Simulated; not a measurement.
Geometry optimisation: input, command and trajectory.

```yaml
crystal:
  lattice:
    - [-6.29750469, 4.19833646, 2.09916823]
    - [6.29750469, 4.19833646, -2.09916823]
    - [-2.09916823, -4.19833646, -6.29750469]
  atoms:
    - { symbol: Ti, position: [0.049033361, 0.3499445119, 0.8972943943] }
    - { symbol: Ti, position: [0.2532756936, 0.7540278905, 0.5025090483] }
    - { symbol: Ti, position: [0.6494797148, 0.5466147732, 0.6949722111] }
    - { symbol: Ti, position: [0.8540737137, 0.9529770023, 0.2998382141] }
    - { symbol: Ti, position: [0.4510388649, 0.1491462115, 0.1003794438] }
    - { symbol: Mo, position: [0.0999592383, 0.7021441426, 0.7988610177] }
    - { symbol: Mo, position: [0.5995217801, 0.2015321673, 0.8012809915] }
    - { symbol: Mo, position: [0.3948295046, 0.798041082, 0.2006346099] }
    - { symbol: Mo, position: [0.7971494381, 0.5974305217, 0.3979602213] }
    - { symbol: Mo, position: [0.9021331538, 0.3015159625, 0.2040456589] }
    - { symbol: Hf, position: [0.1503458392, 0.0478056763, 0.6983602285] }
    - { symbol: Hf, position: [0.200753213, 0.4043845641, 0.6027403181] }
    - { symbol: Hf, position: [0.7035763539, 0.8958791729, 0.6011594889] }
    - { symbol: Hf, position: [0.2992432652, 0.0963448902, 0.4020844569] }
    - { symbol: Hf, position: [0.0059865018, 0.9982005531, 0.006160483] }
    - { symbol: Ta, position: [0.5485005107, 0.8477128984, 0.8976729744] }
    - { symbol: Ta, position: [0.3554620016, 0.4543934915, 0.3025538087] }
    - { symbol: Ta, position: [0.7441969152, 0.2502504723, 0.498058427] }
    - { symbol: Ta, position: [0.4978911306, 0.4969783929, 0.9973813337] }
    - { symbol: Ta, position: [0.946336745, 0.6470363118, 0.0957397478] }
  symmetry: { detect: false }
basis:
  ecutwfc: 420
kpoints:
  mp_grid: { grid: [2, 2, 2], shift: [0.5, 0.5, 0.5] }
hamiltonian:
  xc: pbe
scf:
  occupations: { method: gaussian, width: 0.1 }
  lower_state_search: "off"
output:
  forces: true
  stress: true
  eigenvalues: true
relax:
  adjacent_minimum: "off"
  f_tol: 0.04
  max_steps: 50
  cell: { stress_tol: 0.3 }
```

```bash
dft run input.yaml --threads 4 --pin off --max-ram 9216MiB --backend cpu --events-out ev --progress --plain --runs-dir out
```

All numbers below come from DFT PBE, scalar-relativistic, plane waves, PAW.

Of 14 frames 10 are shown, positions in Å and forces in eV/Å; the SCF threshold varies from step to step. Steps run on the plane waves of an earlier cell, with a Pulay correction in the pressure. The basis is chosen afresh for the last frame, the zero of the energies, and can be on the way; energy and pressure step there, also at an unchanged geometry.

```xyz
20
Lattice="-6.2975 4.1983 2.0992 6.2975 4.1983 -2.0992 -2.0992 -4.1983 -6.2975" Properties=species:S:1:pos:R:3:forces:R:3 pbc="T T T" step=1 free_energy_over_end_meV_per_atom=230.27 pressure_GPa=-0.39
Ti    0.0114   -2.0921   -6.2824    0.2570    0.0470   -0.5890
Ti    2.0986    2.1193   -4.2157   -0.0450   -0.1990    0.1910
Ti   -2.1067    2.1039   -4.1607   -0.3400    0.0050   -0.2140
Ti   -0.0066    6.3278   -2.0958    0.5640   -0.4960    0.1460
Ti   -2.1119    2.0984    0.0016   -0.4220    0.4230    0.1310
Mo    2.1153    0.0136   -6.2949    0.0660   -0.3330   -0.0770
Mo   -4.1884   -0.0010   -4.2106   -0.1920    0.1800   -0.1750
Mo    2.1181    4.1657   -2.1099    0.0750    0.0430    0.4920
Mo   -2.0931    4.1841   -2.0869   -0.2570    0.0420    0.3230
Mo   -4.2107    4.1967   -0.0242    0.0690    0.0570    0.2060
Hf   -2.1117   -2.1000   -4.1827   -0.5400   -0.1070   -0.0530
Hf    0.0171    0.0101   -4.2232    0.3670    0.0760    0.0990
Hf   -0.0509    4.1912   -4.1895    0.7810    0.0180    0.1830
Hf   -2.1218   -0.0273   -2.1062   -0.3370    0.3160    0.0470
Hf    6.2355    4.1901   -2.1216    0.4530   -0.0770   -0.0300
Ta   -0.0001    2.0930   -6.2812    0.1330   -0.0030   -0.7780
Ta   -0.0121    2.1298   -2.1130    0.3280    0.1450    0.3090
Ta   -4.1561    2.0840   -2.0996   -0.2110    0.1260   -0.0070
Ta   -2.0994   -0.0105   -6.2791   -0.3100    0.3560   -0.4220
Ta   -2.0858    6.2876    0.0254   -0.4420   -0.6210    0.2180
20
Lattice="-6.2253 4.2949 2.0003 6.2057 4.2700 -2.0094 -2.1187 -4.2708 -6.1802" Properties=species:S:1:pos:R:3:forces:R:3 pbc="T T T" step=2 free_energy_over_end_meV_per_atom=209.54 pressure_GPa=1.72
Ti   -0.0022   -2.1038   -6.2496   -0.2700    0.0960    0.6460
Ti    2.0238    2.1129   -4.0698    0.0680   -0.0480   -0.0570
Ti   -2.1615    2.1689   -4.1467    0.5630    0.0570    0.1240
Ti    0.0585    6.3483   -2.0393   -0.6500    0.3830   -0.1830
Ti   -2.1801    2.2431    0.0022    0.4120   -0.1760   -0.5120
Mo    2.0706   -0.0725   -6.1814   -0.1070    0.2600   -0.0680
Mo   -4.2284    0.0569   -4.1805    0.1550   -0.2170    0.0540
Mo    2.1165    4.2523   -1.9388    0.4660    0.0800    0.2020
Mo   -2.1598    4.2737   -2.0220   -0.4170   -0.0490   -0.5170
Mo   -4.1900    4.3011   -0.0141   -0.1030   -0.0550   -0.1730
Hf   -2.2255   -2.1548   -4.1321    0.4200    0.0020   -0.0360
Hf    0.0383    0.0355   -4.1252   -0.3560    0.1530   -0.2910
Hf    0.0943    4.2744   -4.0620   -0.5400   -0.1300   -0.1290
Hf   -2.1842    0.0429   -2.0566   -0.0250   -0.1000    0.2530
Hf    6.2376    4.2253   -2.0420   -0.3460   -0.0260   -0.0380
Ta   -0.0014    2.1302   -6.3067    0.2700   -0.0880    1.0250
Ta    0.0208    2.2223   -1.9901   -0.6180   -0.4580   -0.0340
Ta   -4.1922    2.1778   -2.0902    0.4430    0.0030   -0.1170
Ta   -2.1955    0.0880   -6.2458    0.2980   -0.3940    0.5530
Ta   -2.1718    6.2870    0.0160    0.3370    0.7080   -0.7000
20
Lattice="-6.0588 4.7094 1.8935 6.0378 4.6847 -1.9074 -2.0278 -4.6814 -5.7612" Properties=species:S:1:pos:R:3:forces:R:3 pbc="T T T" step=4 free_energy_over_end_meV_per_atom=131.67 pressure_GPa=0.75
Ti    0.0177   -2.3246   -5.7712    0.0920   -0.1240   -0.3600
Ti    1.9479    2.3425   -3.7466    0.1290    0.0130    0.2110
Ti   -1.9796    2.3616   -3.8949   -0.3280   -0.1530    0.0030
Ti    0.0125    7.0417   -1.8890    0.4270    0.0290   -0.0470
Ti   -2.0780    2.4135   -0.1107   -0.1640   -0.1450    0.2710
Mo    2.0582   -0.0126   -5.8066   -0.0480    0.0770   -0.0450
Mo   -4.1173    0.0388   -3.9986   -0.2270   -0.0130   -0.0590
Mo    2.1497    4.6997   -1.6046   -0.7050    0.0210   -0.1670
Mo   -2.2930    4.7019   -2.0091    0.6600    0.0570    0.4250
Mo   -3.9672    4.6933   -0.0098    0.1600    0.0070   -0.0270
Hf   -2.0811   -2.3354   -3.8545   -0.0650    0.1960    0.1870
Hf    0.0679    0.0228   -3.8879    0.1990   -0.2170    0.1570
Hf    0.1206    4.6846   -3.6665    0.0450    0.1150    0.2120
Hf   -2.2270    0.0240   -1.9249    0.0210   -0.0920   -0.1800
Hf    6.0847    4.6471   -1.9342    0.2910    0.1230   -0.0920
Ta    0.0781    2.3799   -5.7302   -0.2700    0.0300   -0.2530
Ta   -0.0958    2.3253   -1.8532    0.1920   -0.0190   -0.1960
Ta   -4.0526    2.3439   -1.9918   -0.1440    0.0210   -0.0650
Ta   -2.1297    0.0187   -5.8461   -0.3270    0.0720   -0.4620
Ta   -2.0190    7.0269   -0.0995    0.0640    0.0000    0.4860
20
Lattice="-6.3605 4.7007 1.7766 6.3557 4.7115 -1.8127 -2.1536 -4.6778 -5.4757" Properties=species:S:1:pos:R:3:forces:R:3 pbc="T T T" step=5 free_energy_over_end_meV_per_atom=92.71 pressure_GPa=-0.80
Ti   -0.0059   -2.3599   -5.4898    0.2000   -0.0120   -0.6510
Ti    2.0740    2.3707   -3.5538   -0.0160   -0.0460    0.2180
Ti   -2.1139    2.3385   -3.6976   -0.1960    0.2000    0.0620
Ti    0.0524    7.1023   -1.8346    0.1550   -0.0600    0.1720
Ti   -2.1877    2.3532   -0.0875   -0.1390    0.0580    0.0770
Mo    2.1536    0.0475   -5.5456   -0.3880   -0.3340    0.0590
Mo   -4.3774    0.0179   -3.8060    0.1710    0.2460   -0.2540
Mo    2.1178    4.7090   -1.5309    0.2970    0.2190   -0.0580
Mo   -2.3032    4.7263   -1.9264    0.4030    0.0490    0.0860
Mo   -4.0784    4.6761   -0.0793   -0.1790    0.0600    0.1160
Hf   -2.1897   -2.2736   -3.6472    0.0370   -0.2540   -0.0830
Hf    0.0782   -0.0036   -3.7022    0.0310    0.1160    0.3310
Hf    0.1005    4.7139   -3.4908   -0.0280   -0.0020    0.1600
Hf   -2.3448    0.0184   -1.8183   -0.2400    0.2080    0.1290
Hf    6.4765    4.6957   -1.8580   -0.1880   -0.0330   -0.1300
Ta    0.0082    2.4040   -5.4551    0.1050   -0.1190   -0.3570
Ta   -0.0925    2.3262   -1.7979    0.0600   -0.2560    0.1090
Ta   -4.2609    2.3422   -1.9237   -0.0420    0.0780   -0.0210
Ta   -2.3171    0.0356   -5.5959    0.1790   -0.0560   -0.2290
Ta   -2.0810    7.0870   -0.0507   -0.2210   -0.0640    0.2650
20
Lattice="-6.9266 4.6975 1.5792 6.9002 4.6768 -1.6170 -2.3460 -4.6522 -4.9396" Properties=species:S:1:pos:R:3:forces:R:3 pbc="T T T" step=7 free_energy_over_end_meV_per_atom=25.31 pressure_GPa=1.52
Ti   -0.0047   -2.3759   -5.0399   -0.3190    0.0740   -0.1590
Ti    2.2500    2.3563   -3.1797   -0.1080   -0.0020   -0.2220
Ti   -2.3656    2.3991   -3.3180    0.3150    0.2600    0.0560
Ti    0.0724    7.0311   -1.6479   -0.3520   -0.2430    0.3150
Ti   -2.3981    2.3652   -0.0398    0.2920    0.4350   -0.0200
Mo    2.2815   -0.0214   -4.9464   -0.0030    0.1490    0.1160
Mo   -4.7016    0.0850   -3.4680   -0.0660   -0.0890    0.4110
Mo    2.2276    4.7298   -1.4400    0.6470   -0.0430   -0.6010
Mo   -2.3246    4.7272   -1.6827   -0.9590   -0.1570   -0.2920
Mo   -4.4789    4.6673   -0.0945    0.1120   -0.0840    0.5890
Hf   -2.3647   -2.3163   -3.2851    0.2050   -0.3280   -0.0280
Hf    0.0554   -0.0190   -3.2768   -0.1150    0.0890   -0.1230
Hf    0.0547    4.6904   -3.1893    0.1060    0.0020   -0.6000
Hf   -2.5923    0.0777   -1.6390    0.0640    0.0270   -0.0370
Hf    6.9883    4.6347   -1.6819   -0.3790   -0.2080    0.0450
Ta   -0.0641    2.3875   -4.9801    0.1520    0.0850   -0.0680
Ta   -0.0827    2.3007   -1.6189   -0.0220    0.2040    0.3220
Ta   -4.6732    2.3685   -1.7483    0.3000    0.0080    0.0340
Ta   -2.4571    0.0261   -5.0760    0.0140    0.1630    0.6990
Ta   -2.3043    7.0755   -0.0012    0.1170   -0.3430   -0.4390
20
Lattice="-7.0809 4.7038 1.5951 6.9989 4.5806 -1.5949 -2.3667 -4.6218 -4.9684" Properties=species:S:1:pos:R:3:forces:R:3 pbc="T T T" step=8 free_energy_over_end_meV_per_atom=6.48 pressure_GPa=-0.51
Ti   -0.0218   -2.3035   -5.1033    0.0300   -0.1030   -0.1800
Ti    2.2522    2.3186   -3.2329   -0.0400    0.1110    0.0410
Ti   -2.3738    2.4324   -3.2820    0.0490   -0.1720    0.0640
Ti   -0.0021    6.8673   -1.5786    0.0150   -0.0120    0.2500
Ti   -2.3953    2.4843   -0.0317   -0.1240   -0.0480   -0.0420
Mo    2.2891   -0.0679   -4.9639   -0.0480    0.0930    0.1200
Mo   -4.7727    0.1113   -3.3898   -0.1530   -0.1930   -0.0890
Mo    2.3219    4.6705   -1.5630   -0.3470    0.0040    0.3440
Mo   -2.5294    4.6490   -1.6600    0.2630    0.1440   -0.0750
Mo   -4.6310    4.6366    0.0360    0.1420   -0.0220   -0.3280
Hf   -2.3482   -2.3674   -3.2918   -0.0270   -0.0570    0.0020
Hf    0.0724   -0.0275   -3.2623    0.0100    0.1070   -0.0800
Hf   -0.0110    4.6252   -3.2501    0.0220   -0.0140   -0.0040
Hf   -2.5698    0.0876   -1.6804    0.1020    0.0580   -0.2910
Hf    6.9787    4.4822   -1.6659    0.0030    0.1300   -0.0660
Ta   -0.0583    2.3123   -5.0209   -0.0420   -0.0170   -0.1620
Ta   -0.0782    2.3149   -1.5592   -0.0600    0.0440    0.2450
Ta   -4.7621    2.3482   -1.7427    0.0410    0.0060    0.2280
Ta   -2.4816    0.0363   -5.0011    0.1540   -0.1100   -0.0040
Ta   -2.3994    6.9332   -0.0150    0.0100    0.0510    0.0280
20
Lattice="-7.0565 4.6883 1.6129 7.0067 4.6138 -1.6132 -2.3576 -4.6384 -4.9550" Properties=species:S:1:pos:R:3:forces:R:3 pbc="T T T" step=10 free_energy_over_end_meV_per_atom=2.20 pressure_GPa=-0.25
Ti    0.0130   -2.3281   -5.1366   -0.0270    0.0110   -0.0190
Ti    2.2496    2.3477   -3.2469    0.0270    0.0380    0.0190
Ti   -2.3219    2.4072   -3.2695    0.0270   -0.0400    0.0040
Ti    0.0094    6.8891   -1.5237   -0.0100   -0.0150    0.0440
Ti   -2.3939    2.4564   -0.0347    0.0000    0.0040    0.0180
Mo    2.3017   -0.0469   -4.9423   -0.0190   -0.0170    0.0070
Mo   -4.7761    0.0735   -3.3765   -0.0300    0.0090   -0.0200
Mo    2.3182    4.6840   -1.5485   -0.0190    0.0220    0.0170
Mo   -2.4619    4.6557   -1.6626   -0.0270    0.0030    0.0050
Mo   -4.5881    4.6392   -0.0074    0.0410   -0.0330   -0.0330
Hf   -2.3206   -2.3920   -3.2814   -0.0140    0.0300   -0.0230
Hf    0.0790   -0.0015   -3.2733    0.0230    0.0020    0.0190
Hf    0.0123    4.6337   -3.2349    0.0470    0.0030   -0.0220
Hf   -2.5593    0.0729   -1.7038   -0.0270   -0.0080   -0.0320
Hf    6.9820    4.5227   -1.6798    0.0160    0.0240   -0.0450
Ta   -0.0357    2.3309   -5.0590   -0.0440   -0.0150   -0.0190
Ta   -0.0703    2.3268   -1.4919   -0.0070    0.0020    0.0360
Ta   -4.7451    2.3359   -1.7114    0.0150   -0.0010    0.0120
Ta   -2.4429    0.0209   -4.9621    0.0300   -0.0080   -0.0140
Ta   -2.3641    6.9503   -0.0015   -0.0020   -0.0110    0.0470
20
Lattice="-7.0415 4.6821 1.6176 7.0015 4.6196 -1.6127 -2.3575 -4.6445 -4.9588" Properties=species:S:1:pos:R:3:forces:R:3 pbc="T T T" step=11 free_energy_over_end_meV_per_atom=2.06 pressure_GPa=-0.01
Ti    0.0065   -2.3266   -5.1416    0.0160    0.0060    0.0060
Ti    2.2528    2.3555   -3.2458    0.0030   -0.0120   -0.0040
Ti   -2.3077    2.3954   -3.2714    0.0120   -0.0040    0.0080
Ti    0.0067    6.8864   -1.5144    0.0030    0.0030   -0.0090
Ti   -2.3886    2.4505   -0.0307   -0.0070   -0.0150   -0.0060
Mo    2.2978   -0.0500   -4.9439    0.0100   -0.0020    0.0230
Mo   -4.7690    0.0644   -3.3802   -0.0170    0.0090    0.0180
Mo    2.3197    4.6875   -1.5466    0.0070    0.0040   -0.0070
Mo   -2.4555    4.6513   -1.6624    0.0000   -0.0050    0.0120
Mo   -4.5712    4.6314   -0.0080    0.0150    0.0090   -0.0130
Hf   -2.3212   -2.3967   -3.2883    0.0080    0.0090   -0.0070
Hf    0.0849   -0.0002   -3.2673   -0.0320   -0.0080   -0.0230
Hf    0.0234    4.6325   -3.2378   -0.0310    0.0020    0.0150
Hf   -2.5575    0.0630   -1.7073    0.0120    0.0000    0.0110
Hf    6.9795    4.5297   -1.6828    0.0040    0.0060    0.0020
Ta   -0.0376    2.3255   -5.0638    0.0050   -0.0010    0.0020
Ta   -0.0676    2.3291   -1.4854   -0.0070    0.0030   -0.0010
Ta   -4.7342    2.3281   -1.7091   -0.0090    0.0060   -0.0100
Ta   -2.4324    0.0143   -4.9642    0.0110   -0.0030    0.0080
Ta   -2.3545    6.9487    0.0147   -0.0020   -0.0070   -0.0230
20
Lattice="-7.0621 4.6918 1.6150 7.0163 4.6199 -1.6086 -2.3594 -4.6492 -4.9464" Properties=species:S:1:pos:R:3:forces:R:3 pbc="T T T" step=13 free_energy_over_end_meV_per_atom=0.01 pressure_GPa=0.05
Ti    0.0127   -2.3309   -5.1313   -0.0010   -0.0010   -0.0020
Ti    2.2581    2.3550   -3.2439   -0.0070    0.0040    0.0220
Ti   -2.3130    2.3991   -3.2598    0.0030   -0.0020    0.0020
Ti    0.0058    6.8920   -1.5084    0.0050    0.0100   -0.0040
Ti   -2.3989    2.4547   -0.0260    0.0070   -0.0050   -0.0020
Mo    2.3042   -0.0532   -4.9308    0.0070    0.0040    0.0070
Mo   -4.7833    0.0680   -3.3678   -0.0010   -0.0020   -0.0050
Mo    2.3227    4.6923   -1.5411    0.0010    0.0030   -0.0180
Mo   -2.4635    4.6571   -1.6566   -0.0130   -0.0100    0.0010
Mo   -4.5833    4.6394   -0.0087    0.0010    0.0090    0.0020
Hf   -2.3219   -2.3970   -3.2820   -0.0030    0.0060   -0.0120
Hf    0.0815   -0.0036   -3.2612    0.0040   -0.0030    0.0050
Hf    0.0179    4.6373   -3.2255    0.0090    0.0040   -0.0060
Hf   -2.5643    0.0655   -1.7009   -0.0130   -0.0080    0.0010
Hf    6.9964    4.5291   -1.6799   -0.0070    0.0090   -0.0020
Ta   -0.0384    2.3274   -5.0465   -0.0030    0.0020   -0.0110
Ta   -0.0689    2.3317   -1.4798    0.0090   -0.0070    0.0060
Ta   -4.7475    2.3338   -1.7046    0.0000    0.0030   -0.0050
Ta   -2.4383    0.0156   -4.9510    0.0000   -0.0090    0.0130
Ta   -2.3636    6.9556    0.0119    0.0000   -0.0060    0.0060
20
Lattice="-7.0621 4.6918 1.6150 7.0163 4.6199 -1.6086 -2.3594 -4.6492 -4.9464" Properties=species:S:1:pos:R:3:forces:R:3 pbc="T T T" step=14 free_energy_over_end_meV_per_atom=0.00 pressure_GPa=0.05
Ti    0.0127   -2.3309   -5.1313   -0.0010   -0.0010   -0.0020
Ti    2.2581    2.3550   -3.2439   -0.0070    0.0040    0.0220
Ti   -2.3130    2.3991   -3.2598    0.0030   -0.0020    0.0020
Ti    0.0058    6.8920   -1.5084    0.0050    0.0100   -0.0040
Ti   -2.3989    2.4547   -0.0260    0.0070   -0.0050   -0.0020
Mo    2.3042   -0.0532   -4.9308    0.0070    0.0040    0.0070
Mo   -4.7833    0.0680   -3.3678   -0.0010   -0.0020   -0.0050
Mo    2.3227    4.6923   -1.5411    0.0010    0.0030   -0.0180
Mo   -2.4635    4.6571   -1.6566   -0.0130   -0.0100    0.0010
Mo   -4.5833    4.6394   -0.0087    0.0010    0.0090    0.0020
Hf   -2.3219   -2.3970   -3.2820   -0.0030    0.0060   -0.0120
Hf    0.0815   -0.0036   -3.2612    0.0040   -0.0030    0.0050
Hf    0.0179    4.6373   -3.2255    0.0090    0.0040   -0.0060
Hf   -2.5643    0.0655   -1.7009   -0.0130   -0.0080    0.0010
Hf    6.9964    4.5291   -1.6799   -0.0070    0.0090   -0.0020
Ta   -0.0384    2.3274   -5.0465   -0.0030    0.0020   -0.0110
Ta   -0.0689    2.3317   -1.4798    0.0090   -0.0070    0.0060
Ta   -4.7475    2.3338   -1.7046    0.0000    0.0030   -0.0050
Ta   -2.4383    0.0156   -4.9510    0.0000   -0.0090    0.0130
Ta   -2.3636    6.9556    0.0119    0.0000   -0.0060    0.0060
```

It took 4.7 min on 4 threads of Arm Neoverse V2, on a shared host, peak memory 1.7 GiB.

The k mesh is coarse. Spin–orbit coupling is left out, which can shift energies with elements as heavy as these. Spin polarisation was left out, and a magnetic state may lie lower.